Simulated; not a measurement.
Sr2BIN2: ¹²⁷I NMR of the central transition

Cell: a COD entry, ions relaxed with PBE at fixed cell.

Space group P2_1/m (No. 11); a = 10.2840, b = 4.2240, c = 13.2460 Å, β = 90.87°.

```csv
site,Wyckoff,site symmetry,x,y,z
Sr1,2e,m,0.6037,0.2500,0.8260
Sr3,2e,m,0.0765,0.2500,0.9035
Sr5,2e,m,0.1947,0.2500,0.3848
Sr7,2e,m,0.6499,0.2500,0.3690
B9,2e,m,0.5826,0.2500,0.6041
B11,2e,m,0.1612,0.2500,0.1475
I13,2e,m,0.6525,0.2500,0.0950
I15,2e,m,0.0780,0.2500,0.6418
N17,2e,m,0.6959,0.2500,0.5542
N19,2e,m,0.2702,0.2500,0.2058
N21,2e,m,0.4755,0.2500,0.6613
N23,2e,m,0.0520,0.2500,0.0906
```

One atom of each set is listed.

All values are calculated (DFT, r2SCAN, plane waves and PAW, scalar-relativistic, 500 eV cutoff, Γ-centred 3×7×2 k-points, Fermi–Dirac smearing 0.02 eV), not measured.

¹²⁷I has I = 5/2 and Q = -688.2 mb (Pyykkö 2018); at 9.4 T its Larmor frequency is ν₀ = 80.6 MHz (from the bare nuclear moment; shielding lowers the observed one by a per cent or two). Only the quadrupole interaction is simulated: positions count from each site's isotropic chemical shift, and shift anisotropy, dipolar and J coupling are left out.

Question: What does the ¹²⁷I spectrum (static powder) show for each site?

Answer: 

```
site          first shell  C_Q (MHz)     η  P_Q (MHz)  δ_QIS (ppm)  breadth (kHz)
 I13  6 Sr at 3.50–3.63 Å        113  0.17        113       -11837           5672
 I15  6 Sr at 3.47–3.63 Å       96.4  0.72        104       -10044           5949
```

δ_QIS = −(ν_Q²/30ν₀²)[I(I+1) − 3/4](1 + η²/3) × 10⁶ ppm with ν_Q = 3|C_Q|/[2I(2I−1)]; it falls as 1/B₀² in ppm, and the breadth as 1/B₀ in kHz.

With ν_Q/ν₀ up to 0.21, terms beyond second order are no longer negligible.

The largest force is 0.4 eV/Å, so the atoms aren't at the calculated equilibrium and relaxing them would move these values. Without spin–orbit coupling the gradients at and beside I can be off by some per cent, at some sites by more. With these PAW files V_zz is typically within 2 to 3 % of all-electron values, but misses above 10 % occur on I.

Time and hardware: the run behind this (24 atoms in its input) took 3.8 min (wall time) on one thread of Arm Neoverse V2. The command was `dft run input.yaml --threads 1 --pin off --max-ram 3072MiB --backend cpu --events-out ev --progress --plain --runs-dir out`. The host was shared with other jobs. The program was a development build.
